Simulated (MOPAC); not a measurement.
Settings test, MOPAC on CdTe

Simulated with MOPAC 23.2.5. This is a test of settings. The cell was built from a prototype and was relaxed with r2SCAN in plane waves (unnamed code). Not every such cell is a known phase. All runs are without spin polarisation.

The symmetry is P6_3mc (No. 186, hexagonal); a = 4.634 Å, c = 7.596 Å in the conventional setting, 35.32 Å³ an atom. Around Cd lie 4 Te at 2.84 Å; around Te lie 4 Cd at 2.84 Å.

The base run uses PM7 on a cluster of 72 atoms.

```
PM7 1SCF GRADIENTS AUX(PRECISION=6) THREADS=1
crystal as a cluster of 3x3x2 conventional cells

Cd 0.000000 1 2.675504 1 0.002017 1
Cd 2.317054 1 1.337752 1 3.800174 1
Te 0.000000 1 2.675504 1 2.846600 1
Te 2.317054 1 1.337752 1 6.644758 1
Cd 0.000000 1 2.675504 1 7.598331 1
Cd 2.317054 1 1.337752 1 11.396489 1
Te 0.000000 1 2.675504 1 10.442915 1
Te 2.317054 1 1.337752 1 14.241072 1
Cd -2.317054 1 6.688759 1 0.002017 1
Cd 0.000000 1 5.351007 1 3.800174 1
Te -2.317054 1 6.688759 1 2.846600 1
Te 0.000000 1 5.351007 1 6.644758 1
Cd -2.317054 1 6.688759 1 7.598331 1
Cd 0.000000 1 5.351007 1 11.396489 1
Te -2.317054 1 6.688759 1 10.442915 1
Te 0.000000 1 5.351007 1 14.241072 1
Cd -4.634108 1 10.702015 1 0.002017 1
Cd -2.317054 1 9.364263 1 3.800174 1
Te -4.634108 1 10.702015 1 2.846600 1
Te -2.317054 1 9.364263 1 6.644758 1
Cd -4.634108 1 10.702015 1 7.598331 1
Cd -2.317054 1 9.364263 1 11.396489 1
[... 36 lines left out ...]
Te 6.951163 1 6.688759 1 2.846600 1
Te 9.268217 1 5.351007 1 6.644758 1
Cd 6.951163 1 6.688759 1 7.598331 1
Cd 9.268217 1 5.351007 1 11.396489 1
Te 6.951163 1 6.688759 1 10.442915 1
Te 9.268217 1 5.351007 1 14.241072 1
Cd 4.634108 1 10.702015 1 0.002017 1
Cd 6.951163 1 9.364263 1 3.800174 1
Te 4.634108 1 10.702015 1 2.846600 1
Te 6.951163 1 9.364263 1 6.644758 1
Cd 4.634108 1 10.702015 1 7.598331 1
Cd 6.951163 1 9.364263 1 11.396489 1
Te 4.634108 1 10.702015 1 10.442915 1
Te 6.951163 1 9.364263 1 14.241072 1
Tv 13.902325 1 -0.000000 1 0.000000 1
Tv -6.951163 1 12.039767 1 0.000000 1
Tv 0.000000 1 0.000000 1 15.192628 1
```

Command: `mopac run.mop`. It took 2.2 s on 1 thread of Arm Neoverse V1, on a shared host, peak memory 0.021 GiB.

It converged with a gap of 5.65 eV. MOPAC's gap is a Hartree-Fock orbital gap, usually far wider than a measured one, and its energy is the heat of formation.

Each further run moved one setting: CUTOFP (reach of the lattice sums in Å); method (Hamiltonian); SCFCRT (SCF criterion); cluster (size of the cluster in conventional cells). Changes are from the base run, which isn't itself converged in every setting; energies of another Hamiltonian, functional, basis or charge aren't compared.

```tsv
setting	how it ended	gap change (eV)	energy change (meV/atom)	time (s)
CUTOFP = 40	converged	-0.01	0.5	2.8
CUTOFP = 10	converged	-0.04	3.0	1.2
method = PM6-D3H4	converged	2.45	–	2.2
method = PM3	converged	-3.14	–	8.4
SCFCRT = 1e-2 (poor on purpose)	converged	0.01	0.0	2.2
cluster = 1x1x1 (poor on purpose)	refused	–	–	0.07
```

CUTOFP = 40 changes nothing that matters here. SCFCRT = 1e-2 changes nothing that matters here. With cluster = 1x1x1 nothing was computed: the program refuses so small a cluster.

The end of the log, shortened, for cluster = 1x1x1:

```
    NO.       ATOM           X           Y           Z
 General Reference for PM7:
 "Optimization of Parameters for Semiempirical Methods VI: More Modifications to the
           Empirical Formula: Cd2 Te2  =     4 atoms
          Excessive size of lattice vector summation
          To avoid this problem, pack atoms more tightly in the central unit cell (try MAKPOL)
          To over-ride this safety check, add keyword 'GEO-OK'
 *     Error and normal termination messages reported in this calculation     *
 * Excessive size of lattice vector summation                                 *
 * JOB ENDED NORMALLY                                                         *
 TOTAL JOB TIME:             0.01 SECONDS
 == MOPAC DONE ==
```

No spin-orbit coupling is included; it can move band edges with weight on the heavy atoms by tenths of an eV.
